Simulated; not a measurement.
Geometry optimisation: input, command and trajectory.

```yaml
crystal:
  lattice:
    - [-3.710852, -3.710852, 0.0]
    - [0.0, 3.710852, 3.710852]
    - [-3.710852, 3.710852, -3.710852]
  atoms:
    - { symbol: Co, position: [0.6688639959, 0.3336254815, 0.3390677227], spin: 3.0 }
    - { symbol: Co, position: [0.5012209403, 0.4974234232, 0.0005770977], spin: 3.0 }
    - { symbol: Co, position: [0.3334256704, 0.6680675047, 0.6707488756], spin: 3.0 }
    - { symbol: Ni, position: [0.4913749612, 0.9937674248, 0.9981079676], spin: 2.0 }
    - { symbol: Ni, position: [0.8363964963, 0.166812226, 0.6653000164], spin: 2.0 }
    - { symbol: Ni, position: [0.1616271979, 0.3321804756, 0.3338160777], spin: 2.0 }
    - { symbol: Rh, position: [0.3356957129, 0.1642346885, 0.6653465317] }
    - { symbol: Rh, position: [0.9947449918, 0.5030160159, 0.9966034293] }
    - { symbol: Rh, position: [0.6742531311, 0.8355754108, 0.338357742] }
    - { symbol: Pd, position: [0.9999471427, 0.0009284322, 0.0029906089] }
    - { symbol: Pd, position: [0.8348192721, 0.6710802671, 0.6677701203] }
    - { symbol: Pd, position: [0.1713526262, 0.8319797696, 0.3327652913] }
  symmetry: { detect: false }
basis:
  ecutwfc: 420
kpoints:
  mp_grid: { grid: [3, 3, 2], shift: [0.0, 0.0, 0.5] }
hamiltonian:
  xc: pbe
scf:
  occupations: { method: gaussian, width: 0.1 }
  lower_state_search: "off"
output:
  forces: true
  stress: true
  eigenvalues: true
  populations: true
magnetization:
  spin_polarized: true
relax:
  adjacent_minimum: "off"
  f_tol: 0.04
  max_steps: 50
  cell: { stress_tol: 0.3 }
```

```bash
dft run input.yaml --threads 4 --pin off --max-ram 9216MiB --backend cpu --events-out ev --progress --plain --runs-dir out
```

Method: DFT PBE, scalar-relativistic, plane waves, PAW.

Of 5 frames 5 are shown, positions in Å and forces in eV/Å; the SCF threshold varies from step to step. Steps run on the plane waves of an earlier cell, with a Pulay correction in the pressure. The basis is chosen afresh for the last frame, the zero of the energies, and can be on the way; energy and pressure step there, also at an unchanged geometry.

```xyz
12
Lattice="-3.7109 -3.7109 0.0000 0.0000 3.7109 3.7109 -3.7109 3.7109 -3.7109" Properties=species:S:1:pos:R:3:forces:R:3 pbc="T T T" step=1 free_energy_over_end_meV_per_atom=20.78 pressure_GPa=5.53
Co   -3.7403    0.0142   -0.0202    0.3200   -0.3160    0.0830
Co   -1.8621   -0.0120    1.8437    0.0570    0.3700   -0.2030
Co   -3.7263    3.7309   -0.0100   -0.1910   -0.1540   -0.2350
Ni   -5.5273    5.5681   -0.0161   -0.3770   -0.2780    0.2690
Ni   -5.5726   -0.0159   -1.8498    0.1690    0.2090    0.2220
Ni   -1.8385    1.8716   -0.0061   -0.3820    0.1270    0.0650
Rh   -3.7147    1.8327   -1.8596   -0.5890    0.1870    0.5870
Rh   -7.3896    1.8735   -1.8316   -0.2420   -0.6580   -0.9680
Rh   -3.7576    1.8542    1.8451    0.9870    0.4330    0.0740
Pd   -3.7218   -3.6961   -0.0077    0.1410    0.6030    0.7230
Pd   -5.5759    1.8704    0.0123    0.5260   -0.1350   -0.5570
Pd   -1.8707    3.6863    1.8525   -0.4190   -0.3890   -0.0600
12
Lattice="-3.7563 -3.7239 -0.0008 -0.0007 3.7255 3.7347 -3.7712 3.7380 -3.7465" Properties=species:S:1:pos:R:3:forces:R:3 pbc="T T T" step=2 free_energy_over_end_meV_per_atom=2.98 pressure_GPa=-0.40
Co   -3.7712   -0.0012   -0.0128    0.1800   -0.1570    0.0980
Co   -1.9001    0.0068    1.8446   -0.0340    0.2090   -0.0970
Co   -3.7978    3.7608   -0.0335   -0.0340   -0.0470   -0.1120
Ni   -5.6173    5.5888   -0.0085   -0.1410   -0.1240    0.1360
Ni   -5.6313   -0.0082   -1.8547    0.0680    0.0660    0.0770
Ni   -1.8874    1.8940   -0.0255   -0.2090    0.0450   -0.0110
Rh   -3.8008    1.8593   -1.8506    0.0740    0.0640    0.0160
Rh   -7.5153    1.8623   -1.9014   -0.0600    0.0440    0.0200
Rh   -3.7547    1.8903    1.8568    0.1110   -0.0820   -0.0470
Pd   -3.7639   -3.6900    0.0235    0.0620   -0.1680   -0.1230
Pd   -5.6322    1.8800   -0.0195   -0.1200   -0.0460    0.0410
Pd   -1.9111    3.6946    1.8574    0.1020    0.1970    0.0030
12
Lattice="-3.7634 -3.7234 0.0024 -0.0029 3.7240 3.7352 -3.7641 3.7265 -3.7347" Properties=species:S:1:pos:R:3:forces:R:3 pbc="T T T" step=3 free_energy_over_end_meV_per_atom=1.05 pressure_GPa=-0.28
Co   -3.7606   -0.0173   -0.0009    0.1230   -0.0920    0.0620
Co   -1.9071    0.0186    1.8384   -0.0210    0.1300   -0.0620
Co   -3.8027    3.7507   -0.0314    0.0050   -0.0390   -0.0660
Ni   -5.6271    5.5653    0.0176   -0.0780   -0.0590    0.0770
Ni   -5.6246   -0.0117   -1.8374    0.0290    0.0330    0.0190
Ni   -1.8971    1.8970   -0.0240   -0.1190    0.0230    0.0030
Rh   -3.7981    1.8566   -1.8371    0.0560    0.0410    0.0170
Rh   -7.5259    1.8473   -1.8888   -0.0270   -0.0010    0.0120
Rh   -3.7457    1.8857    1.8600    0.0430   -0.0340   -0.0380
Pd   -3.7701   -3.6998    0.0215    0.0240   -0.0820   -0.0550
Pd   -5.6381    1.8689   -0.0091   -0.0610   -0.0170    0.0260
Pd   -1.9060    3.7016    1.8627    0.0250    0.0980    0.0050
12
Lattice="-3.7649 -3.7233 0.0035 -0.0032 3.7230 3.7345 -3.7562 3.7182 -3.7265" Properties=species:S:1:pos:R:3:forces:R:3 pbc="T T T" step=4 free_energy_over_end_meV_per_atom=0.17 pressure_GPa=0.08
Co   -3.7396   -0.0391    0.0170    0.0330    0.0120   -0.0060
Co   -1.9116    0.0428    1.8318    0.0000   -0.0130   -0.0180
Co   -3.7947    3.7372   -0.0404    0.0120   -0.0180    0.0070
Ni   -5.6334    5.5457    0.0427   -0.0030   -0.0010    0.0050
Ni   -5.6073   -0.0133   -1.8335   -0.0160    0.0110    0.0000
Ni   -1.9105    1.9021   -0.0202   -0.0050   -0.0030   -0.0050
Rh   -3.7878    1.8590   -1.8280    0.0050    0.0150    0.0040
Rh   -7.5309    1.8313   -1.8788    0.0000   -0.0070   -0.0050
Rh   -3.7380    1.8819    1.8583   -0.0040    0.0140   -0.0010
Pd   -3.7729   -3.7096    0.0171   -0.0110    0.0050   -0.0020
Pd   -5.6362    1.8596   -0.0086   -0.0060    0.0010    0.0200
Pd   -1.9046    3.7103    1.8674   -0.0050   -0.0170    0.0000
12
Lattice="-3.7649 -3.7233 0.0035 -0.0032 3.7230 3.7345 -3.7562 3.7182 -3.7265" Properties=species:S:1:pos:R:3:forces:R:3 pbc="T T T" step=5 free_energy_over_end_meV_per_atom=0.00 pressure_GPa=0.09
Co   -3.7396   -0.0391    0.0170    0.0330    0.0120   -0.0060
Co   -1.9116    0.0428    1.8318    0.0000   -0.0130   -0.0180
Co   -3.7947    3.7372   -0.0404    0.0120   -0.0180    0.0070
Ni   -5.6334    5.5457    0.0427   -0.0030   -0.0010    0.0050
Ni   -5.6073   -0.0133   -1.8335   -0.0160    0.0110    0.0010
Ni   -1.9105    1.9021   -0.0202   -0.0050   -0.0030   -0.0060
Rh   -3.7878    1.8590   -1.8280    0.0050    0.0150    0.0040
Rh   -7.5309    1.8313   -1.8788    0.0000   -0.0070   -0.0050
Rh   -3.7380    1.8819    1.8583   -0.0040    0.0140   -0.0010
Pd   -3.7729   -3.7096    0.0171   -0.0110    0.0050   -0.0020
Pd   -5.6362    1.8596   -0.0086   -0.0060    0.0010    0.0200
Pd   -1.9046    3.7103    1.8674   -0.0050   -0.0170    0.0000
```

It took 2 min on 4 threads of Intel(R) Xeon(R) Platinum 8488C (Sapphire Rapids) (shared host), peak memory 0.96 GiB.

The k mesh is coarse.